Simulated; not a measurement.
# GeH4, relaxed

The start is GeH4, a borrowed structure type, volume estimated. Where does it settle when we relax the atoms in a fixed cell, and what is it like there?

Method: DFT, PBEsol, no spin polarisation, plane waves, PAW.

### Step 1. The cell

It takes space group C2/c (No. 15, monoclinic). The conventional cell has a = 8.298 Å, b = 4.252 Å, c = 8.188 Å, α = 90.00°, β = 119.29°, γ = 90.00°. Around Ge (site symmetry 2) lie 4 H at 1.58 to 1.61 Å. H (site symmetry 1) is surrounded by 1 Ge at 1.61 Å. H (site symmetry 1) has 1 Ge at 1.58 Å as nearest neighbours.

As a file:

```
Ge H
1.0
     0.00000    4.25218    0.00000
     4.14906   -2.12609    0.00000
    -0.14324    2.12609   -7.14174
Ge H
2 8
Direct
  0.92580 0.75000 0.75000
  0.07420 0.25000 0.25000
  0.96980 0.45090 0.80350
  0.32240 0.04910 0.69650
  0.03020 0.54910 0.19650
  0.67760 0.95090 0.30350
  0.74930 0.64670 0.57650
  0.67910 0.85330 0.92350
  0.25070 0.35330 0.42350
  0.32090 0.14670 0.07650
```

The first density is read from a saved solution for the starting cell.

### Step 2. The relaxation

The input, input.yaml:

```yaml
crystal:
  lattice:
    - [0.0, 4.25218, 0.0]
    - [4.14906, -2.12609, 0.0]
    - [-0.143244, 2.12609, -7.141737]
  atoms:
    - { symbol: Ge, position: [0.9258, 0.75, 0.75] }
    - { symbol: Ge, position: [0.0742, 0.25, 0.25] }
    - { symbol: H, position: [0.9698, 0.4509, 0.8035] }
    - { symbol: H, position: [0.3224, 0.0491, 0.6965] }
    - { symbol: H, position: [0.0302, 0.5491, 0.1965] }
    - { symbol: H, position: [0.6776, 0.9509, 0.3035] }
    - { symbol: H, position: [0.7493, 0.6467, 0.5765] }
    - { symbol: H, position: [0.6791, 0.8533, 0.9235] }
    - { symbol: H, position: [0.2507, 0.3533, 0.4235] }
    - { symbol: H, position: [0.3209, 0.1467, 0.0765] }
  symmetry: { tolerance: 0.0003 }
kpoints:
  mp_grid: { grid: [6, 6, 6], shift: [0, 0, 0] }
magnetization:
  spin_polarized: false
scf:
  occupations: { method: fermi_dirac }
  lower_state_search: "off"
hamiltonian:
  pseudopotentials: { kind: paw }
  xc: pbesol
basis:
  ecutwfc: 420
  fft_grid_basis: typed
relax:
  max_steps: 40
output:
  forces: true
  stress: true
  eigenvalues: true
  bader: true
  populations: true
  elf: true
  write_potential: true
  volumetric_format: npy
  dos:
    e_range: [-12, 8]
    de: 0.05
    projected: { site_lists: { Ge: [Ge], H: [H] } }
  write_density: true
checkpoint:
  read: saved_state
```

Command:

```sh
$ dft run input.yaml --threads 2 --pin off --max-ram 2560MiB --backend cpu --events-out ev --progress --plain --runs-dir out
```

What it wrote (excerpt; [...] marks lines left out):

```text
Warning: output.stress: scf.convergence.dr2_threshold = 1e-7 eV (the SCF's general default) is looser than the 1e-9 eV advised for a printed stress (1e-10 eV for each atom of the cell: 10). What an SCF threshold leaves in a stress goes as its square root, and in the free energy as the [...]
Warning: checkpoint.read: basis.xc_grid differs: saved 1, current 2 (points along each axis for each point of the dense box; where the key is left out runs that use forces, runs that use the stress, dielectric runs by a finite field, finite-displacement phonons, runs of [...]
Warning: RAYON_NUM_THREADS=2 ignored (pool sized by the plan → 2); use --threads N
[...]
Pseudopotentials: kind: paw
Pseudopotential: Ge, paw, valence charge 14, recommended cutoff 420 eV (normal), Ge.paw
Pseudopotential: H, paw, valence charge 1, recommended cutoff 420 eV (normal), H.paw
Functional definition: PBEsol
[...]
Crystal: 10 atoms, lattice volume = 125.998 Å³
Basis set: ecut = 420 eV, 2451 PW (Γ), exchange–correlation on 60×64×100 points (8 copies of the dense FFT grid, shifted against one another)
Bands: 28, of which v1, the nominal top of the filled ones, is band 18 counted from 1 (17 counted from 0)
Symmetry: 4 space group operations
Space group: C2/c (ITA 15), of the structure as read, at distance tolerance 1.5e-3 Å
k-points: 68 of 216
[...]
SCF iter   1: F=—  HF=-8630.622700 eV  |F-HF|=—  |Δ(HF+E_count)|=         —  Δρ=6.06e-4  dr2=2.64e-4  ethr=9.47e-7  ⟨swp⟩=2.1  Hψ=12405  notcnv=0
[...]
relax step   1: F+E_penalty+E_count = -8630.62409448 eV  Δ(F+E_penalty+E_count) = +0.000e0 eV  max|allowed force component| = 7.575e-1 eV/Å  Δτ_max = 0.0000 Å  (5 SCF iters, accepted)
[...]
relax step   3: F+E_penalty+E_count = -8630.84793213 eV  Δ(F+E_penalty+E_count) = -3.385e-3 eV  max|allowed force component| = 1.375e-2 eV/Å  Δτ_max = 0.0160 Å  (5 SCF iters, dr2 threshold 3.55e-7 eV, accepted)
[...]
relax step   4: F+E_penalty+E_count = -8630.84816100 eV  Δ(F+E_penalty+E_count) = -2.289e-4 eV  max|allowed force component| = 4.790e-3 eV/Å  Δτ_max = 0.0054 Å  (4 SCF iters, accepted)
SCF iter   1: F=—  HF=-8630.848478 eV  |F-HF|=—  |Δ(HF+E_count)|=         —  Δρ=7.11e-4  dr2=3.82e-4  ethr=1.05e-5  ⟨swp⟩=2.0  Hψ=3997  notcnv=0  defer=165
[...]
```

### Step 3. More of the same log

Output, continued (excerpt; [...] marks lines left out):

```text
SCF iter   2: F=—  HF=-8630.848411 eV  |F-HF|=—  |Δ(HF+E_count)|=   6.71e-5  Δρ=3.76e-4  dr2=1.11e-4  ethr=1.06e-6  ⟨swp⟩=1.0  Hψ=2448  notcnv=0  defer=164
[...]
relax step   5: F+E_penalty+E_count = -8630.84836092 eV  Δ(F+E_penalty+E_count) = -1.999e-4 eV  max|allowed force component| = 6.369e-3 eV/Å  Δτ_max = 0.0077 Å  (5 SCF iters, accepted)
[...]
relax step   7: F+E_penalty+E_count = -8630.84919000 eV  Δ(F+E_penalty+E_count) = -2.398e-4 eV  max|allowed force component| = 7.549e-3 eV/Å  Δτ_max = 0.0209 Å  (5 SCF iters, dr2 threshold 1.20e-7 eV, accepted)
[...]
relax step   8: F+E_penalty+E_count = -8630.84919003 eV  Δ(F+E_penalty+E_count) = -3.229e-8 eV  max|allowed force component| = 7.560e-3 eV/Å  Δτ_max = 0.0000 Å  (2 SCF iters, accepted)
SCF converged after 2 iterations
Free energy (F): -8630.849190 eV
[...]
E sigma→0 (E₀):  -8630.849190 eV
Fermi energy:    1.105791 eV
[...]
    - { symbol: H, position: [0.2686178334924385, 0.36124380030578057, 0.41398854481552255] }
    - { symbol: H, position: [0.3213625780021805, 0.1387561996942194, 0.08601145518447746] }
--- Löwdin populations: 10 sites ---
  site symbol       q [e]
     0     Ge     13.7440
     1     Ge     13.7440
     2      H      1.0397
     3      H      1.0397
     4      H      1.0397
     5      H      1.0397
     6      H      1.0428
     7      H      1.0428
     8      H      1.0428
     9      H      1.0428
  spilling = 0.005064 (of n_electrons = 36.000000)
--- Bader charges: 10 sites ---
  site symbol  charge [e]  shift [e]
     0     Ge      1.1554     0.0245
     1     Ge      1.1555     0.0245
     2      H     -0.2873     0.0061
     3      H     -0.2874     0.0061
     4      H     -0.2874     0.0061
     5      H     -0.2874     0.0061
     6      H     -0.2903     0.0061
     7      H     -0.2904     0.0061
     8      H     -0.2904     0.0061
     9      H     -0.2904     0.0061
  estimated error of the sums over rays = 3.3e-4 e
```

Run time: 80 s. Hardware: 2 threads of Arm Neoverse V2, shared host; peak memory 0.5 GiB.

Relaxation path:

```
step  energy from step 1 (eV/cell)  largest force component (eV/Å)
   1                        0.0000                          0.7575
   2                       -0.2205                          0.0753
   3                       -0.2238                          0.0138
   4                       -0.2241                          0.0048
   5                       -0.2243                          0.0064
   6                       -0.2249                          0.0110
   7                       -0.2251                          0.0075
   8                       -0.2251                          0.0076
```

Step 1 is the start. Step 8 solves the same geometry again.

The largest move, 0.14 Å, is shared by several atoms, H3 among them.

### Step 4. Density of states

States per cell by energy window, from dos.tsv and pdos.tsv (tetrahedra; eV from the Fermi level):

```
from    to  total  Ge s  Ge p   H s
-5.5  -5.0   0.05  0.00  0.02  0.02
-5.0  -4.5   2.16  0.02  0.98  1.12
-4.5  -4.0   1.76  0.02  0.77  0.93
-4.0  -3.5   3.24  0.01  1.39  1.80
-3.5  -3.0   4.24  0.00  1.76  2.43
-3.0  -2.5   0.56  0.00  0.23  0.32
-2.5  -2.0   0.00  0.00  0.00  0.00
-2.0  -1.5   0.00  0.00  0.00  0.00
-1.5  -1.0   0.00  0.00  0.00  0.00
-1.0  -0.5   0.00  0.00  0.00  0.00
-0.5   0.0   0.00  0.00  0.00  0.00
 0.0   0.5   0.00  0.00  0.00  0.00
 0.5   1.0   0.00  0.00  0.00  0.00
 1.0   1.5   0.00  0.00  0.00  0.00
 1.5   2.0   0.00  0.00  0.00  0.00
 2.0   2.5   0.00  0.00  0.00  0.00
 2.5   3.0   0.17  0.02  0.06  0.07
 3.0   3.5   1.44  0.22  0.42  0.59
 3.5   4.0   1.47  0.18  0.46  0.58
 4.0   4.5   1.99  0.13  0.71  0.71
 4.5   5.0   2.04  0.09  0.72  0.69
```

On the mesh the valence top lies at -2.76 eV and the conduction bottom at 2.68 eV on this scale.

### Step 5. How the electrons are shared

By element, from the tables in the log (a charge is positive for electrons lost): Löwdin charges also hold the electrons that the projection spills.

```
element  atoms  Bader charge (e)  Bader volume (Å³)  Löwdin charge (e)
     Ge      2             +1.16               18.7              +0.26
      H      8             -0.29       10.8 to 11.3              -0.04
```

The Löwdin projection spills 0.5 % of the electrons and depends on the orbitals chosen; where it disagrees with Bader's partition, neither is an observable.

### Step 6. Maps of the fields

Maps in the plane spanned by b and c at height 0.294 along a (axes of the input's cell), one cell: b runs left to right (14 points from zero), c bottom to top (23 points), 98° apart. Inside the augmentation spheres the fields are the smooth ones.

Valence density. Ten steps from '0' (0.01 e/Å³) to '9' (1.68 e/Å³), finer at the low end (step k begins (100^(k/10) - 1)/99 of the way up):
```
22221000000001
11110000011001
22100000111111
33210000112223
55421001122345
77631001123356
99631001123457
88531001112457
65421000112345
43211111111234
21112332110112
00134664210000
01247885310000
01357986421000
02357876421000
12467775421100
23567875432100
34678875543111
46788765543112
57987654432113
58986543322113
57765322211013
35543211110012
```

ELF. Ten even steps from '0' (0.00) to '9' (1.00):
```
13431000000000
00000000000000
00000000000000
66510000000013
99960000001148
99981000011279
99981000001489
99970000001499
99910000000489
87100000000158
20003774000012
00069999500000
00499999810000
00699999710000
01589998410000
01355654310000
02333333331000
36543333575100
89974334786101
99996435784004
99998534531006
99998311100005
89996100000002
```

Atoms within 0.2 Å of the plane, in fractions of b and c: H at (0.03, 0.69), H at (0.36, 0.41), H at (0.14, 0.09).

At the density minimum on some short contacts:

```
contact  length (Å)  minimum at (fraction)  density (e/Å³)  ELF
 Ge1–H3       1.534   deep in a PAW sphere               –    –
```

### Step 7. Outcome

| quantity | value |
| --- | --- |
| moves | 6 |
| energy gained | 22.5 meV/atom |
| largest move | 0.14 Å (H) |
| space group (0.01 Å), before / after | C2/c / C2/c |
| pressure left in the fixed cell | 0.2 GPa |
| gap (mesh) | 5.44 eV, indirect |
| least direct gap | 5.48 eV |
| Bader charges | Ge +1.16, H -0.29 e |

In the fixed cell the largest move of an atom is 0.14 Å; the energy fell by 22.5 meV per atom. The run held to 4 symmetry operations, so a lower structure without them is not ruled out. The levels show a gap of 5.44 eV, with the least direct gap at 5.48 eV; within 0.7 eV of the edges the states project mainly on H s (57 %) and Ge p (41 %) below and H s (41 %), Ge p (30 %) and Ge s (15 %) above. A semilocal functional usually gives too small a gap. By Bader's partition Ge gives up most (+1.16 e) and H takes most (-0.29 e).

Keep in mind: the SCF threshold is loose for a stress.
